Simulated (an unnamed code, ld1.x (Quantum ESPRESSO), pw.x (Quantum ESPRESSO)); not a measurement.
## Equation-of-state test of one PAW potential (tin (Sn))

tin, PAW, made with ld1.x (Quantum ESPRESSO) 7.5 (PBEsol, scalar-relativistic). Core [Kr] 4d10, reference 5s2 5p2. Waves: 5s (bound): rcut 1.75, rcutus 2.30 bohr; 5s channel at 0.15 Ry: rcut 1.75, rcutus 2.30 bohr; 5p (bound): rcut 2.05, rcutus 2.30 bohr; 5p channel at 1.7 Ry: rcut 2.05, rcutus 2.30 bohr; 5d channel at 0.25 Ry: rcut 2.05, rcutus 2.75 bohr. Local part: all-electron potential smoothed inside 2.20 bohr (lloc = -2). Core correction: Bessel-smoothed model core inside 2.20 bohr. Augmentation charge: PSQ, inside the norm-conserving radii.

Crystal test: bcc Sn in pw.x 7.5, no spin, 12³ k-points, Fermi–Dirac smearing 0.01 Ry, cutoffs 40/320 Ry. The reference is all-electron LAPW (unnamed code) with the same functional, mesh and smearing; V0 and B0 come from Birch–Murnaghan fits to the pressures at five volumes. Errors are pseudo minus all-electron; Δ is the rms difference of the E(V) curves that follow from these fits, minima aligned, over ±6 % about the mean V0. Mesh and smearing are coarse, so the numbers serve the comparison and aren't converged zero-temperature values; the lattice is a test structure that the element need not adopt.

```json
{"V (Å³/atom)": "24.912", "P all-electron (GPa)": "2.89", "P pseudo (GPa)": "2.31"}
{"V (Å³/atom)": "25.567", "P all-electron (GPa)": "1.21", "P pseudo (GPa)": "0.65"}
{"V (Å³/atom)": "26.223", "P all-electron (GPa)": "-0.25", "P pseudo (GPa)": "-0.79"}
{"V (Å³/atom)": "26.879", "P all-electron (GPa)": "-1.50", "P pseudo (GPa)": "-2.03"}
{"V (Å³/atom)": "27.534", "P all-electron (GPa)": "-2.59", "P pseudo (GPa)": "-3.09"}
```

All-electron: a0 = 3.738 Å (V0 = 26.10 Å³/atom), B0 = 55.2 GPa.

Pseudopotential: mean pressure error (GPa): -0.54; a0 (Å): 3.725; a0 error (%): -0.33; B0 error (%): +3.5; Δ (meV/atom): 3.1. The logarithmic derivative shows an extra or strongly shifted pseudo pole above the reference energy (d near 2.23 Ry).

Question: At the middle volume, how do free energy and pressure move when the wave cutoff is lowered (ecutrho held at 320 Ry)?

Answer:

| cutoff (Ry) | shift of F (meV/atom) | shift of P (GPa) |
| --- | --- | --- |
| 18 | +1.6 | -0.01 |
| 24 | +0.8 | -0.01 |
| 32 | +0.2 | +0.00 |

The run at the middle volume (72 k-points, 5 iterations) took about 6.6 s on one core of a shared host (Neoverse-V1, 32 threads, 247 GiB, load 26).
